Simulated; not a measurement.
**MnN: changes ranked by their effect on the pressure**

```
CELL_PARAMETERS angstrom
0.00000 2.05337 2.05337
2.05337 0.00000 2.05337
2.05337 2.05337 0.00000
ATOMIC_POSITIONS crystal
Mn 0.00000 0.00000 0.00000
N 0.50000 0.50000 0.50000
```

Atom numbers follow the list: Mn1, N2.

The cell was built from the rocksalt type and relaxed in the same program, and has space group Fm-3m; it needn't be a known or the stable phase.

The magnetic state is the one reached from the start moments; no search over orders was made, so it needn't be the ground state.

Theory: DFT, PBE, all-electron LAPW, scalar-relativistic.

Numerical set-up: a Γ-centred 14×14×14 k mesh, Fermi–Dirac smearing of 0.05 eV, basis error target 0.25 meV/atom, spin-polarised from start moments Mn1 4 μB.

In this reference run the pressure is -0.1 GPa (positive in compression). Each change below is made alone, on the same k mesh, with fractional coordinates held unless an atom is moved; x, y and z are the Cartesian axes.

**Question.** Order the changes by the shift of the pressure, most negative first.
A. volume scaled by 0.98
B. functional pbesol
C. functional r2scan
D. functional lda
E. spin-orbit coupling on
F. no relativity

**Answer.** D (-20.9 GPa), B (-10.5 GPa), E (0.0 GPa), F (+1.6 GPa), A (+3.8 GPa), C (+12.2 GPa).

Cost: 7 timed runs behind this (inputs of 2 atoms) needed 25 s to 11 min of wall time each (median 51 s), on one thread of Arm Neoverse V1 (where recorded). Launch command: `dft run input.yaml --threads 1 --pin off --max-ram 3072MiB --backend cpu --events-out ev --progress --plain --runs-dir out`. Some hosts were shared, and the program was a development build.
